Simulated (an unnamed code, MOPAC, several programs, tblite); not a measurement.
## LuBi (honeycomb monolayer) from semi-empirical methods to plane-wave DFT

A free-standing honeycomb monolayer of LuBi, relaxed with r2SCAN in the unnamed code, was computed with several methods. The sheet's in-plane cell has a = 5.035 Å, b = 5.035 Å (γ = 120.0°), and its outermost atoms lie 0.01 Å apart along the normal. Around Lu lie 3 Bi at 2.91 Å; around Bi lie 3 Lu at 2.91 Å. The structure was generated, not taken from experiment, and needn't be the ground state; spin polarisation is off.

```
CELL_PARAMETERS angstrom
5.03460 0.00000 0.00000
-2.51730 4.36009 0.00000
0.00000 0.00000 24.60000
ATOMIC_POSITIONS crystal
Lu 0.33333 0.66667 0.33321
Bi 0.66667 0.33333 0.33345
```
Two periodic directions, a and b.

Gaps and times are for a single point on this cell. Times are rough, from shared hosts (Arm Neoverse V1), and each method has its own mesh and cell size. A dagger marks a closed or tiny gap in a crystal that DFT finds insulating: a failure of the method or a wrong SCF state. PM6 (MOPAC) and PM7 (MOPAC): levels, charges or heat of formation failed a check of plausibility, so no values are given. PM6 (MOPAC), PM7 (MOPAC), GFN1-xTB (tblite), GFN2-xTB (tblite) treat a cluster of cells at its zone centre, which samples few k points: where these miss a band edge, the gap comes out too large for that reason alone. Gaps from k meshes are read at a limited set of points (mesh, symmetry points, PBE's band edges), so each method's own least gap may be somewhat smaller. xTB and the PM methods were fitted mostly to molecules, and can miss a solid's gap by electronvolts. d marks a direct gap, i an indirect one (no mark: not told apart), a dash a value that wasn't computed or didn't pass its checks.

```json
{"method": "GFN1-xTB (tblite)", "kind": "tight binding", "gap (eV)": "0.84", "atoms computed": "8"}
{"method": "GFN2-xTB (tblite)", "kind": "tight binding", "gap (eV)": "0.25†", "atoms computed": "8"}
{"method": "PM6 (MOPAC)", "kind": "semi-empirical", "gap (eV)": "–", "atoms computed": "8"}
{"method": "PM7 (MOPAC)", "kind": "semi-empirical", "gap (eV)": "–", "atoms computed": "8"}
{"method": "light PBE (260 eV and a coarse mesh)", "kind": "light plane-wave", "gap (eV)": "1.26 i", "atoms computed": "2", "processor time": "3.9 s"}
{"method": "PBE", "kind": "semilocal", "gap (eV)": "1.28 i", "atoms computed": "2", "processor time": "14 s"}
{"method": "r2SCAN", "kind": "semilocal", "gap (eV)": "1.76 i", "atoms computed": "2", "processor time": "37 s"}
```

Against r2SCAN (1.76 eV) and with closed or daggered gaps left aside, the nearest gap at the points sampled is that of PBE (-0.48 eV) and the farthest that of GFN1-xTB (tblite) (-0.92 eV). r2SCAN is only a yardstick of convenience: semilocal gaps usually lie below measured ones, which GLLB-SC and hybrids aim to mend.

Runs without a result: GLLB-SC (GPAW) (single point), PBE/single zeta (GPAW) (single point).

Spin-orbit coupling is left out; in compounds of Pb, Bi, Tl or Hg it can lower a gap by up to about 1 eV, split its edges or invert the bands.
